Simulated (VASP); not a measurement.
# InGaP2 (P-4m2) in VASP: a series of runs, part 2 of 2

VASP 6.6.1.

## (3) Relaxation of cell and atoms, PBEsol

INCAR

```
PREC = Accurate ; ENCUT = 600
EDIFF = 1E-7 ; ISMEAR = 0
SIGMA = 0.03 ; LREAL = False
LASPH = True ; NELM = 80
ALGO = Normal ; ISIF = 3
LWAVE = False ; LCHARG = False
GGA = PS ; IBRION = 2
NSW = 90 ; EDIFFG = -0.005
KPAR = 4
```

KPOINTS

```
regular mesh
0
Gamma
  6 6 6
```

POSCAR

```
InGaP2                                  
1.0
    5.6410244768      0.0000000000     -0.0000000000
    0.0000000000     -5.6410244768      0.0000000000
    0.0000000000      0.0000000000     -5.6925417302
  In              Ga              P             
     2     2     4
Direct
     1.0000000000000000    0.5000000000000000    0.5000000000000000
     0.5000000000000000    0.0000000000000000    0.5000000000000000
     0.5000000000000000    0.5000000000000000    0.0000000000000000
     1.0000000000000000    0.0000000000000000    0.0000000000000000
     0.2500000000000000    0.2500000000000000    0.2288828190225237
     0.7500000000000000    0.7500000000000000    0.2288828190225237
     0.7500000000000000    0.2500000000000000    0.7711171809774763
     0.2500000000000000    0.7500000000000000    0.7711171809774763
```

Potentials or basis: VASP PAW PBE potentials, release 64 (In_d, Ga_d, P).

Command:

```
$ cat potpaw_PBE.64/In_d/POTCAR potpaw_PBE.64/Ga_d/POTCAR potpaw_PBE.64/P/POTCAR > POTCAR
$ mpirun -np 4 vasp_std > vasp.out
```

OUTCAR:

```text
PREC = Accurate
   ENCUT = 600
   EDIFF = 1E-7
   ISMEAR = 0
   LREAL = False
   LASPH = True
   NELM = 80
   ISIF = 3
   GGA = PS
   IBRION = 2
   NSW = 90
   EDIFFG = -0.005

 ion  position               nearest neighbor table
   1  0.000  0.500  0.500-   5 2.52   6 2.52   7 2.52   8 2.52   2 3.99   2 3.99   2 3.99   2 3.99

   2  0.500  0.000  0.500-   5 2.52   6 2.52   7 2.52   8 2.52   1 3.99   1 3.99   1 3.99   1 3.99

   3  0.500  0.500  0.000-   5 2.38   6 2.38   7 2.38   8 2.38
   4  0.000  0.000  0.000-   5 2.38   6 2.38   7 2.38   8 2.38
   5  0.250  0.250  0.229-   3 2.38   4 2.38   1 2.52   2 2.52
   6  0.750  0.750  0.229-   3 2.38   4 2.38   1 2.52   2 2.52
   7  0.750  0.250  0.771-   3 2.38   4 2.38   1 2.52   2 2.52
   8  0.250  0.750  0.771-   3 2.38   4 2.38   1 2.52   2 2.52
[... 7 lines left out ...]
 A1 = (   5.6410244768,   0.0000000000,   0.0000000000)
 A2 = (   0.0000000000,  -5.6410244768,   0.0000000000)
 A3 = (   0.0000000000,   0.0000000000,  -5.6925417302)

Analysis of symmetry for initial positions (statically):
=====================================================================
 Subroutine PRICEL returns following result:

  LATTYP: Found a simple tetragonal cell.
 ALAT       =     3.9888066604
 C/A-ratio  =     1.4271290175

  Lattice vectors:

 A1 = (   2.8205122384,   2.8205122384,   0.0000000000)
 A2 = (   2.8205122384,  -2.8205122384,   0.0000000000)
 A3 = (   0.0000000000,   0.0000000000,  -5.6925417302)

   2 primitive cells build up your supercell.

 Routine SETGRP: Setting up the symmetry group for a
 simple tetragonal supercell.

 Subroutine GETGRP returns: Found  8 space group operations
 (whereof  8 operations were pure point group operations)
 out of a pool of 16 trial point group operations.

The static configuration has the point symmetry D_2d.

Analysis of symmetry for dynamics (positions and initial velocities):
=====================================================================
 Subroutine PRICEL returns following result:

  LATTYP: Found a simple tetragonal cell.
 ALAT       =     3.9888066604
 C/A-ratio  =     1.4271290175

  Lattice vectors:

 A1 = (   2.8205122384,   2.8205122384,   0.0000000000)
 A2 = (   2.8205122384,  -2.8205122384,   0.0000000000)
 A3 = (   0.0000000000,   0.0000000000,  -5.6925417302)

   2 primitive cells build up your supercell.

 Routine SETGRP: Setting up the symmetry group for a
 simple tetragonal supercell.

 Subroutine GETGRP returns: Found  8 space group operations
 (whereof  8 operations were pure point group operations)
 out of a pool of 16 trial point group operations.

The dynamic configuration has the point symmetry D_2d.

 Subroutine INISYM returns: Found  8 space group operations
 (whereof  8 operations are pure point group operations),
 and found     2 'primitive' translations

----------------------------------------------------------------------------------------

                                     Primitive cell

  volume of cell :      90.5716

[... 51 lines left out ...]
  0.333333  0.000000  0.000000      4.000000
  0.500000  0.000000  0.000000      2.000000
  0.166667  0.166667  0.000000      4.000000
  0.333333  0.166667  0.000000      8.000000
[... 16 lines left out ...]
  0.333333  0.000000  0.333333      8.000000
  0.500000  0.000000  0.333333      4.000000
 [... further k-points ...]
   k-points           NKPTS =     40   k-points in BZ     NKDIM =     40   number of bands    NBANDS=     43
   number of dos      NEDOS =    301   number of ions     NIONS =      8
   total plane-waves  NPLWV = 110592
   dimension x,y,z NGX =    48 NGY =   48 NGZ =   48
   dimension x,y,z NGXF=    96 NGYF=   96 NGZF=   96
   ions per type =               2   2   4
   NGX,Y,Z   is equivalent  to a cutoff of  14.15, 14.15, 14.02 a.u.
   NGXF,Y,Z  is equivalent  to a cutoff of  28.29, 28.29, 28.04 a.u.
 SYSTEM =  unknown system
   PREC   = accura    normal or accurate (medium, high low for compatibility)
   ISTART =      0    job   : 0-new  1-cont  2-samecut
   ICHARG =      2    charge: 1-file 2-atom 10-const
   ISPIN  =      1    spin polarized calculation?
   LNONCOLLINEAR =      F non collinear calculations
   LSORBIT =      F    spin-orbit coupling
   LASPH  =      T    aspherical Exc in radial PAW
   ENCUT  =  600.0 eV  44.10 Ry    6.64 a.u.  11.27 11.27 11.37*2*pi/ulx,y,z
   NELM   =     80;   NELMIN=  2; NELMDL= -5     # of ELM steps
   EDIFF  = 0.1E-06   stopping-criterion for ELM
   LREAL  =      F    real-space projection
   EDIFFG = -.5E-02   stopping-criterion for IOM
   NSW    =     90    number of steps for IOM
   IBRION =      2    ionic relax: 0-MD 1-quasi-New 2-CG
   NFREE  =      1    steps in history (QN), initial steepest desc. (CG)
   ISIF   =      3    stress and relaxation
   ISYM   =      2    0-nonsym 1-usesym 2-fastsym
   POTIM  = 0.5000    time-step for ionic-motion
   TEBEG  =    0.0;   TEEND  =   0.0 temperature during run
   PSTRESS=    0.0 pullay stress
   NELECT =      72.0000    total number of electrons
   NUPDOWN=      -1.0000    fix difference up-down
   EMIN   =  10.00;   EMAX   =-10.00  energy-range for DOS
   EFERMI =   0.00;   METHOD = LEGACY
   ISMEAR =     0;   SIGMA  =   0.03  broadening in eV -4-tet -1-fermi 0-gaus
   EFERMI_NEDOS =   21; number of points for ismear=-14 and -15
   IALGO  =     38    algorithm
   IMIX   =      4    mixing-type and parameters
     AMIX     =   0.40;   BMIX     =  1.00
     AMIX_MAG =   1.60;   BMIX_MAG =  1.00
  volume/ion in A,a.u.               =      22.64       152.80
  Fermi-wavevector in a.u.,A,eV,Ry     =   1.203682  2.274628 19.712791  1.448849
  Thomas-Fermi vector in A             =   2.339428
   LORBIT       =      0    0 simple, 1 ext, 2 COOP (PROOUT), +10 PAW based schemes
   GGA     = PS    functional components
   LHFCALC =     F    Hartree Fock is set to
   AEXX    =    0.0000 exact exchange contribution
   IVDW    =     0    specifies the selected vdW correction
   LEPSILON=     F    determine dielectric tensor
   LRPA    =     F    only Hartree local field effects (RPA)
 conjugate gradient relaxation of ions
 non-spin polarized calculation
 Gauss-broadening in eV      SIGMA  =   0.03
  energy-cutoff  :      600.00
  volume of cell :      181.14
 maximum number of plane-waves:      6064
 NGX is ok and might be reduce to    48
   NGX = 23   NGY = 23   NGZ = 23

 number of electron      71.9999999 magnetization

 Free energy of the ion-electron system (eV)
  ---------------------------------------------------
  ext. energy  EPLUGINS =         0.00000000
  ---------------------------------------------------
  free energy    TOTEN  =       -37.96698410 eV

  energy without entropy =      -37.96698410  energy(sigma->0) =      -37.96698410

 E-fermi :   5.1233     XC(G=0):  -9.7444

 val. band max:        4.9486133865   @ k =   0.0000   0.0000   0.0000
 cond. band min:       5.8517983786   @ k =   0.0000   0.0000   0.0000
 fundamental gap:      0.9031849921
 Fermi energy:         5.1232692824

 k-point     1 :       0.0000    0.0000    0.0000
  band No.  band energies     occupation
      1      -9.7567      2.00000
      2      -9.7446      2.00000
      3      -9.7446      2.00000
      4      -9.6735      2.00000
      5      -9.6735      2.00000
      6      -9.6398      2.00000
[... 1093 lines left out ...]
     42       8.9909      0.00000
     43       9.8409      0.00000

 [... further k-points ...]

------------------------ aborting loop because EDIFF is reached ----------------------------------------

  FORCE on cell =-STRESS in cart. coord.  units (eV):
  Direction    XX          YY          ZZ          XY          YZ          ZX
  --------------------------------------------------------------------------------------
  -------------------------------------------------------------------------------------
  Total       -0.0154344     -0.0154344     -0.0053709      0.0000000      0.0000000      0.0000000
  in kB       -0.1365140     -0.1365140     -0.0475047      0.0000000      0.0000000      0.0000000
  external PRESSURE =      -0.1068443 kB  Pullay stress =       0.0000000 kB

 VOLUME and BASIS-vectors are now :
 -----------------------------------------------------------------------------
  energy-cutoff  :      600.00
  volume of cell :      181.14
      direct lattice vectors                 reciprocal lattice vectors
     5.641024477  0.000000000  0.000000000     0.177272764  0.000000000  0.000000000
     0.000000000 -5.641024477  0.000000000     0.000000000 -0.177272764  0.000000000
     0.000000000  0.000000000 -5.692541730     0.000000000  0.000000000 -0.175668453

 POSITION                                       TOTAL-FORCE (eV/Angst)
 -----------------------------------------------------------------------------------
      0.00000     -2.82051     -2.84627         0.000000      0.000000      0.000000
      2.82051      0.00000     -2.84627        -0.000000      0.000000      0.000000
      2.82051     -2.82051      0.00000        -0.000000      0.000000      0.000000
      0.00000      0.00000      0.00000        -0.000000      0.000000      0.000000
      1.41026     -1.41026     -1.30292        -0.000000     -0.000000      0.003900
      4.23077     -4.23077     -1.30292         0.000000     -0.000000      0.003900
      4.23077     -1.41026     -4.38962        -0.000000     -0.000000     -0.003900
      1.41026     -4.23077     -4.38962        -0.000000     -0.000000     -0.003900
 -----------------------------------------------------------------------------------
    total drift:                                0.000000     -0.000000      0.000000

  FREE ENERGIE OF THE ION-ELECTRON SYSTEM (eV)
  ---------------------------------------------------
  free  energy   TOTEN  =       -37.9669841033 eV

  energy  without entropy=      -37.9669841033  energy(sigma->0) =      -37.96698410

 reached required accuracy - stopping structural energy minimisation
```

It took 1.7 min on 4 MPI ranks of Intel Xeon Platinum 8488C (Sapphire Rapids), shared host; peak memory 0.54 GiB.

Results:

```
Free energy                  : -37.9670 eV
Pressure after relaxing      : 0.0 GPa
Largest force after relaxing : 0.004 eV/Å
Band gap on the k mesh       : 0.90 eV
```

Forces on the atoms (eV/Å):
```
In   0.000  0.000  0.000
In   0.000  0.000  0.000
Ga   0.000  0.000  0.000
Ga   0.000  0.000  0.000
P    0.000  0.000  0.004
P    0.000  0.000  0.004
P    0.000  0.000 -0.004
P    0.000  0.000 -0.004
```

Final structure:
```cif
data_structure
_symmetry_space_group_name_H-M 'P 1'
_symmetry_Int_Tables_number 1
_cell_length_a 5.6410
_cell_length_b 5.6410
_cell_length_c 5.6925
_cell_angle_alpha 90.000
_cell_angle_beta 90.000
_cell_angle_gamma 90.000
_cell_volume 181.14
loop_
_atom_site_label
_atom_site_type_symbol
_atom_site_fract_x
_atom_site_fract_y
_atom_site_fract_z
_atom_site_occupancy
In1 In 0.00000 0.50000 0.50000 1
In2 In 0.50000 0.00000 0.50000 1
Ga1 Ga 0.50000 0.50000 0.00000 1
Ga2 Ga 0.00000 0.00000 0.00000 1
P1 P 0.25000 0.25000 0.22888 1
P2 P 0.75000 0.75000 0.22888 1
P3 P 0.75000 0.25000 0.77112 1
P4 P 0.25000 0.75000 0.77112 1
```

Levels at points of the mesh, in eV from the valence-band top:
| k point | band 32 | band 33 | band 34 | band 35 | band 36 | band 37 | band 38 | band 39 | band 40 | band 41 |
| --- | --- | --- | --- | --- | --- | --- | --- | --- | --- | --- |
| (0.00, 0.00, 0.00) | -2.58 | -2.39 | -0.20 | 0.00 | 0.00 | 0.90 | 1.51 | 1.51 | 1.63 | 1.70 |
| (0.50, 0.00, 0.00) | -3.19 | -1.63 | -1.63 | -1.53 | -1.53 | 2.17 | 2.17 | 3.18 | 3.18 | 4.26 |
| (0.50, 0.50, 0.00) | -3.09 | -1.51 | -1.51 | -0.85 | -0.85 | 2.40 | 2.40 | 3.55 | 3.55 | 4.83 |
| (0.00, 0.00, 0.50) | -3.26 | -1.97 | -1.97 | -1.24 | -1.24 | 2.03 | 2.06 | 3.20 | 3.65 | 4.33 |
| (0.50, 0.00, 0.50) | -3.13 | -1.35 | -1.35 | -0.99 | -0.99 | 2.89 | 2.89 | 2.91 | 2.91 | 5.02 |
| (0.50, 0.50, 0.50) | -1.14 | -1.10 | -1.10 | -0.74 | -0.74 | 1.12 | 1.12 | 1.63 | 1.63 | 4.26 |

Caveat: the relaxation stopped at its first step, so nothing moved; the PAW data sets were made with another functional, which shifts forces and pressure a little; spin-orbit coupling is left out, which moves the levels of the heavy elements.
